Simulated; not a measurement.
**HfN (PbO type): other levels of theory at one geometry**

How much do the gap and the pressure of HfN (PbO type) depend on the functional and spin–orbit coupling? The cell was built by placing the elements on the sites of a structure type; the runs don't test whether it is the stable form.

Computed with an electronic-structure code (DFT at several levels, plane waves, PAW, unless a step's input says otherwise).

## Step 1: The starting structure

The structure is tetragonal, space group P4/nmm (No. 129). Conventional cell: a = 3.857 Å, b = 3.857 Å, c = 4.818 Å, α = 90.00°, β = 90.00°, γ = 90.00°. Hf (site symmetry 4mm) is surrounded by 4 N at 2.11 Å. Around N (site symmetry -4m2) lie 4 Hf at 2.11 Å.

As a file:

```
Hf N
1.0
     3.85671    0.00000    0.00000
     0.00000    3.85671    0.00000
     0.00000    0.00000    4.81847
Hf N
2 2
Cartesian
  1.9284 0.0000 0.8523
  0.0000 1.9284 3.9662
  0.0000 0.0000 0.0000
  1.9284 1.9284 0.0000
```

This cell comes from an earlier session at PBE: 17.918 Å³/atom at 0.01 GPa, on a 10×10×8 mesh, no gap.

Levels to run: PBE+SOC; r²SCAN; PBEsol; LDA. Hardware: 2 threads of Arm Neoverse V2, shared host.

## Step 2: PBE+SOC

The input, input.yaml:

```yaml
crystal:
  lattice:
    - [3.8567057347, 0.0, 0.0]
    - [0.0, 3.8567057347, 0.0]
    - [0.0, 0.0, 4.8184718836]
  atoms:
    - { symbol: Hf, position: [0.5, 0.0, 0.1768716561] }
    - { symbol: Hf, position: [0.0, 0.5, 0.8231283439] }
    - { symbol: "N", position: [0.0, 0.0, 0.0] }
    - { symbol: "N", position: [0.5, 0.5, 0.0] }
basis:
  ecutwfc: 420
  ecutrho_ratio: 4
kpoints:
  mp_grid: { grid: [10, 10, 8] }
hamiltonian:
  xc: pbe
scf:
  occupations: { method: gaussian, width: 0.05 }
output:
  forces: true
  stress: true
  eigenvalues: true
  populations: true
  dos: { projected: true, de: 0.02 }
  write_density: true
  write_potential: true
  elf: true
  volumetric_format: npy
magnetization:
  noncollinear: true
  spin_orbit: true
```

Launch:

```sh
$ dft run input.yaml --threads 2 --pin off --max-ram 2662MiB --backend cpu --events-out ev --progress --plain --runs-dir out
```

After this run come: r²SCAN; PBEsol; LDA.

Before running it: what results should come out? Wanted: for each run, pressure.

As calculated:

| level | mesh | gap on the mesh (eV) | pressure (GPa) | time |
| --- | --- | --- | --- | --- |
| PBE | 10×10×8 | metal | 0.0 | 55 s* |
| LDA | 10×10×8 | metal | -7.9 | 11 s |
| PBEsol | 10×10×8 | metal | -4.4 | 10 s |
| PBE+SOC | 10×10×8 | metal | -0.3 | 1.7 min* |
| r²SCAN | 10×10×8 | metal | -2.3 | 26 s |

Times are on 2 threads of Arm Neoverse V2, shared host. * Includes bands or densities of states.

The pressure runs from -7.9 GPa (LDA) to 0.0 GPa (PBE); a negative pressure means that level wants a smaller cell, a positive one a larger cell. Every level gives a metal. Total energies of different levels have different zeros and can't be compared.
